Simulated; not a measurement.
Computed with DFT PBE, scalar-relativistic, plane waves, PAW. The screen uses 420 eV, coarse Γ-centred meshes (up to 0.6 Å⁻¹ on the start cell), Gaussian smearing of 0.2 eV, tolerances of 0.08 eV/Å and 0.8 GPa and 16 steps at most, with the symmetry of each start kept. No spin polarisation. Energies are free energies per atom, good to about 0.1 eV/atom between metallic cells, end volumes are rough, and groups of ends are read at 0.1 Å.

Two trial cells of SiB, not yet relaxed:

Cell 1.

```cif
data_structure
_symmetry_space_group_name_H-M 'P2_13'
_symmetry_Int_Tables_number 198
_cell_length_a 4.2210
_cell_length_b 4.2210
_cell_length_c 4.2210
_cell_angle_alpha 90.000
_cell_angle_beta 90.000
_cell_angle_gamma 90.000
_cell_volume 75.20
loop_
_atom_site_label
_atom_site_type_symbol
_atom_site_symmetry_multiplicity
_atom_site_Wyckoff_symbol
_atom_site_fract_x
_atom_site_fract_y
_atom_site_fract_z
_atom_site_occupancy
Si1 Si 4 a 0.15654 0.34346 0.65654 1
B1 B 4 a 0.85410 0.64590 0.35410 1
```

Cell 2.

```cif
data_structure
_symmetry_space_group_name_H-M 'Fm-3m'
_symmetry_Int_Tables_number 225
_cell_length_a 4.5749
_cell_length_b 4.5749
_cell_length_c 4.5749
_cell_angle_alpha 90.000
_cell_angle_beta 90.000
_cell_angle_gamma 90.000
_cell_volume 95.75
loop_
_atom_site_label
_atom_site_type_symbol
_atom_site_symmetry_multiplicity
_atom_site_Wyckoff_symbol
_atom_site_fract_x
_atom_site_fract_y
_atom_site_fract_z
_atom_site_occupancy
Si1 Si 4 a 0.00000 0.00000 0.00000 1
B1 B 4 b 0.50000 0.00000 0.00000 1
```

Problem. Compare their energies before and after the relaxation.

Solution. As given, cell 2 is lower by 0.43 eV/atom. Relaxed, both fall into the same structure; the 0.02 eV/atom left between them can come from the coarse meshes or the loose tolerances. Cell 1 goes from P2_13 at 9.4 Å³/atom to Fm-3m at 10.3 Å³/atom and gains 0.59 eV/atom. Cell 2 goes from Fm-3m at 12.0 Å³/atom to Fm-3m at 10.1 Å³/atom and gains 0.13 eV/atom. The closest pair in cell 1 goes from Si–B at 2.21 Å to Si–B at 2.17 Å. The closest pair in cell 2 goes from Si–B at 2.29 Å to Si–B at 2.16 Å. At the end, in cell 1: Si has 6 B at 2.17 Å; around B lie 6 Si at 2.17 Å. The lowest end among all the guesses of this search lies 0.21 eV/atom under the better of the two.

Timing: of two of the runs behind this (PBE cell relaxation; inputs of 2 to 8 atoms), the shorter needed 2.2 s of wall time and the longer 14 s, on one thread of Intel Xeon Platinum 8375C (Ice Lake). Launch command: `dft run input.yaml --threads 1 --pin off --max-ram 2560MiB --backend cpu --events-out ev --progress --plain --runs-dir out`. The hosts were shared with other jobs. The program was a development build.
